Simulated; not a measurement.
# How well defined is a computed U? LaPd3 by linear response

```cif
data_structure
_symmetry_space_group_name_H-M 'Pm-3m'
_symmetry_Int_Tables_number 221
_cell_length_a 4.2280
_cell_length_b 4.2280
_cell_length_c 4.2280
_cell_angle_alpha 90.000
_cell_angle_beta 90.000
_cell_angle_gamma 90.000
_cell_volume 75.58
loop_
_atom_site_label
_atom_site_type_symbol
_atom_site_symmetry_multiplicity
_atom_site_Wyckoff_symbol
_atom_site_fract_x
_atom_site_fract_y
_atom_site_fract_z
_atom_site_occupancy
La1 La 1 a 0.00000 0.00000 0.00000 1
Pd1 Pd 3 c 0.00000 0.50000 0.50000 1
```

Plane waves and PAW, scalar-relativistic (no spin–orbit coupling), 6×6×6 k-mesh, space group Pm-3m; spin: none. U acts on the La 4f shell and is computed by perturbation theory on the q mesh given, once or until it repeats.

Which U does each protocol give?


| functional | mode | start | q mesh | projectors | cutoff (eV) | U (eV) | occupation in the last response cycle | gap with U |
| --- | --- | --- | --- | --- | --- | --- | --- | --- |
| PBE | one shot | U = 0 | 2×2×2 | all electron orthogonalised atomic | 420 | La 4f: 3.36 | 0.28 | zero (metallic on this mesh) |
| PBE | self-consistent | U = 0 | 2×2×2 | all electron orthogonalised atomic | 420 | La 4f: 2.80 | 0.20 | zero (metallic on this mesh) |
| PBE | one shot | U = 0 | 1×1×1 | all electron orthogonalised atomic | 420 | La 4f: 3.47 | 0.28 | zero (metallic on this mesh) |
| r2SCAN | one shot | U = 0 | 2×2×2 | all electron orthogonalised atomic | 500 | La 4f: 3.36 | 0.26 | zero (metallic on this mesh) |
| PBE | one shot | U = 0 | 2×2×2 | orthogonalised atomic | 420 | La 4f: 2.96 | 0.33 | zero (metallic on this mesh) |

U is the difference of the inverse responses of the shell's occupation to a shift of its level, χ0⁻¹ − χ⁻¹. For the run that gives 2.96 eV: 1/(-0.1199) − 1/(-0.08845) = -8.34 + 11.31 = 2.97 eV (rounding, and the run's inverting the responses of all sites together, shift the last digit). χ0 is the response at fixed potentials; the self-consistent χ is smaller in size, because the electrons' repulsion opposes the change. With all else alike, changing the q mesh from 2×2×2 to 1×1×1 moves U by +0.11 eV; changing the projectors from all electron orthogonalised atomic to orthogonalised atomic moves U by -0.40 eV; changing the mode from one shot to self-consistent moves U by -0.56 eV. The values for La 4f spread over 0.7 eV, so a U holds for its own projectors and protocol alone.

Caveats: U still moves with the q mesh, and no finer one shows it settled; a shell that carries U holds about half an electron or less, so its U is sensitive to the projectors and mainly moves empty levels; filled bands differ between k-points; the cell was built on a prototype listed for this compound, which may not be its ambient form.

Cost: 5 timed runs behind this (inputs of 4 atoms) took 10 s to 1.8 min of wall time each (median 28 s), on 4 threads of Arm Neoverse V1. Launch command: `dft run input.yaml --threads 4 --pin off --max-ram 6144MiB --backend cpu --events-out ev --progress --plain --runs-dir out`. The hosts were shared, so the times are rough. The program was a development build.
